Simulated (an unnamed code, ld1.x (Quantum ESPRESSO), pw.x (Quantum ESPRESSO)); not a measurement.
From atom to crystal: ultrasoft potential for C (Z = 6)

```json
{
  "Element": "C (Z = 6)",
  "Generator": "ld1.x (Quantum ESPRESSO) 7.5",
  "Type": "ultrasoft",
  "Functional": "PBE",
  "Relativity": "scalar-relativistic",
  "Frozen core": "[He]",
  "Valence charge": "4",
  "Reference configuration": "2s1 2p0 (charge +3)",
  "Partial waves": "2s (bound): rcut 1.00, rcutus 1.15 bohr; 2s channel at -0.05 Ry: rcut 1.00, rcutus 1.15 bohr; 2p (bound, empty): rcut 1.10, rcutus 1.50 bohr; 2p channel at -0.95 Ry: rcut 1.10, rcutus 1.50 bohr; 3d channel at 0.05 Ry: rcut 1.00, rcutus 1.20 bohr; 3d channel at 1.15 Ry: rcut 1.00, rcutus 1.20 bohr",
  "Local potential": "all-electron potential smoothed inside 1.25 bohr (lloc = -1)",
  "Core correction": "a·sin(br)/r model core, default radius (core density twice the valence density)",
  "Augmentation charge": "PSQ, inside the norm-conserving radii"
}
```

Crystal test: fcc C in pw.x 7.5, no spin, 18³ k-points, Fermi–Dirac smearing 0.01 Ry, cutoffs 40/640 Ry. The reference is all-electron LAPW (unnamed code) with the same functional, mesh and smearing; V0 and B0 come from Birch–Murnaghan fits to the pressures at five volumes. Errors are pseudo minus all-electron; Δ is the rms difference of the E(V) curves that follow from these fits, minima aligned, over ±6 % about the mean V0. Mesh and smearing are coarse, so the numbers serve the comparison and aren't converged zero-temperature values; the lattice is a test structure that the element need not adopt.

All-electron: a0 = 3.083 Å (V0 = 7.33 Å³/atom), B0 = 151.8 GPa.

Problem. How far does the potential miss the all-electron equation of state?

Solution. mean pressure error (GPa): -9.50. The pressure does not cross zero within the volumes sampled, so no fit is given. This is a poor potential for the solid. Atomic configuration tests: test run stopped at test 1 of 7 (negative rho).

```json
{"V (Å³/atom)": "7.083", "P all-electron (GPa)": "5.44", "P pseudo (GPa)": "-5.39"}
{"V (Å³/atom)": "7.270", "P all-electron (GPa)": "1.19", "P pseudo (GPa)": "-8.92"}
{"V (Å³/atom)": "7.456", "P all-electron (GPa)": "-2.58", "P pseudo (GPa)": "-12.03"}
{"V (Å³/atom)": "7.642", "P all-electron (GPa)": "-5.94", "P pseudo (GPa)": "-14.78"}
{"V (Å³/atom)": "7.829", "P all-electron (GPa)": "-8.92", "P pseudo (GPa)": "-17.20"}
```

Problem. At the middle volume, how do free energy and pressure move when the wave cutoff is lowered (ecutrho held at 640 Ry)?

Solution.

| cutoff (Ry) | shift of F (meV/atom) | shift of P (GPa) |
| --- | --- | --- |
| 18 | +289.9 | -16.38 |
| 24 | +49.5 | +1.90 |
| 32 | +28.6 | +2.78 |

Input at the middle volume:

```
&control
  calculation='scf', prefix='x', pseudo_dir='./', outdir='./tmp', tstress=.true., disk_io='low'
/
&system
  ibrav=0, nat=1, ntyp=1, ecutwfc=40, ecutrho=640, nbnd=9,
  occupations='smearing', smearing='fd', degauss=0.01
/
&electrons
  conv_thr=1e-09, mixing_beta=0.4, electron_maxstep=70
/
ATOMIC_SPECIES
C 1.0 C.UPF
CELL_PARAMETERS angstrom
  0.00000000 1.55057211 1.55057211
  1.55057211 0.00000000 1.55057211
  1.55057211 1.55057211 0.00000000
ATOMIC_POSITIONS crystal
C 0.0000 0.0000 0.0000
K_POINTS automatic
18 18 18 0 0 0
```

```bash
pw.x < C.scf.in > C.scf.out
```

Lines of the output:

```
Message from routine setup:
     using ibrav=0 with symmetry is DISCOURAGED, use correct ibrav instead
     lattice parameter (alat)  =       4.1439  a.u.
     unit-cell volume          =      50.3156 (a.u.)^3
     number of electrons       =         4.00
     number of Kohn-Sham states=            9
     kinetic-energy cutoff     =      40.0000  Ry
     charge density cutoff     =     640.0000  Ry
     scf convergence threshold =      1.0E-09
     Exchange-correlation= PBE
     number of k points=   195  Fermi-Dirac smearing, width (Ry)=  0.0100
     iteration #  1     ecut=    40.00 Ry     beta= 0.40
     total energy              =     -11.67926618 Ry
     estimated scf accuracy    <       0.32232037 Ry
     iteration #  2     ecut=    40.00 Ry     beta= 0.40
     negative rho (up, down):  9.000E-04 0.000E+00
     total energy              =     -11.64958414 Ry
     estimated scf accuracy    <       0.08907195 Ry
     iteration #  3     ecut=    40.00 Ry     beta= 0.40
     negative rho (up, down):  7.803E-04 0.000E+00
     total energy              =     -11.65785942 Ry
     estimated scf accuracy    <       0.00035890 Ry
     iteration #  4     ecut=    40.00 Ry     beta= 0.40
     negative rho (up, down):  1.417E-03 0.000E+00
     total energy              =     -11.65799493 Ry
     estimated scf accuracy    <       0.00028735 Ry
     iteration #  5     ecut=    40.00 Ry     beta= 0.40
     negative rho (up, down):  1.250E-03 0.000E+00
     total energy              =     -11.65802058 Ry
     estimated scf accuracy    <       0.00001689 Ry
     iteration #  6     ecut=    40.00 Ry     beta= 0.40
     negative rho (up, down):  1.215E-03 0.000E+00
     total energy              =     -11.65802274 Ry
     estimated scf accuracy    <       0.00000009 Ry
     iteration #  7     ecut=    40.00 Ry     beta= 0.40
     negative rho (up, down):  1.213E-03 0.000E+00
     total energy              =     -11.65802285 Ry
     estimated scf accuracy    <          3.1E-09 Ry
     iteration #  8     ecut=    40.00 Ry     beta= 0.40
     negative rho (up, down):  1.208E-03 0.000E+00
     the Fermi energy is     9.7376 ev
!    total energy              =     -11.65802290 Ry
     estimated scf accuracy    <          8.1E-10 Ry
     smearing contrib. (-TS)   =      -0.00175589 Ry
     The total energy is F=E-TS. E is the sum of the following terms:
     one-electron contribution =       4.21177381 Ry
     hartree contribution      =       0.42669390 Ry
     xc contribution           =      -3.77700912 Ry
     ewald contribution        =     -12.51772560 Ry
     convergence has been achieved in   8 iterations
     negative rho (up, down):  1.208E-03 0.000E+00
          total   stress  (Ry/bohr**3)                   (kbar)     P=     -120.32
```

The run at the middle volume (195 k-points, 8 iterations) took about 8 s on one core of a shared host (Neoverse-V1, 32 threads, 247 GiB, load 21).
